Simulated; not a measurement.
## Computed properties of PtS

```xyz
2
Lattice="0.0000 2.7074 2.7074 2.7074 0.0000 2.7074 2.7074 2.7074 0.0000" Properties=species:S:1:pos:R:3 pbc="T T T"
Pt    0.0000    0.0000    0.0000
S     1.3537    1.3537    1.3537
```

Atom numbers follow the list: Pt1, S2.

The structure comes from a relaxation in the same program, started in the zincblende type, and has space group F-43m. Whether it is a known phase or the ground state wasn't checked.

No spin–orbit coupling, which matters for the heavy atoms here.

Levels of theory: DFT, PBE, all-electron LAPW, scalar-relativistic; DFT, PBE, PAW with the program's default frozen-core files, scalar-relativistic.

For LAPW: a Γ-centred 12×12×12 k mesh, Fermi–Dirac smearing of 0.03 eV, basis error target 0.5 meV/atom, no spin polarisation. PAW takes a cutoff of 420 eV at this cell. The runs share mesh, smearing and spin set-up. Values come from LAPW unless marked.

- Löwdin charges (with 0.27 e of the cell spilling out of the atomic basis, so their sizes and signs hang on that basis): Pt1 0.48, S2 -0.22 e
- Volume per atom: 19.85 Å³
- Pressure at this cell: 0.08 GPa

Bader charges (from the PAW run): what does the calculation give?

Pt1 +0.21, S2 -0.21 e.

Predict this quantity. Band gap.

none: bands cross the Fermi level, a metal.

Density of states at the Fermi level (0.2 eV bin): what does the calculation give?

1.91 states/eV per cell.

Cost: of two timed runs behind this (inputs of 2 atoms), the shorter took 23 s of wall time and the longer 35 s, on one thread (processor not recorded). The program was a development build.
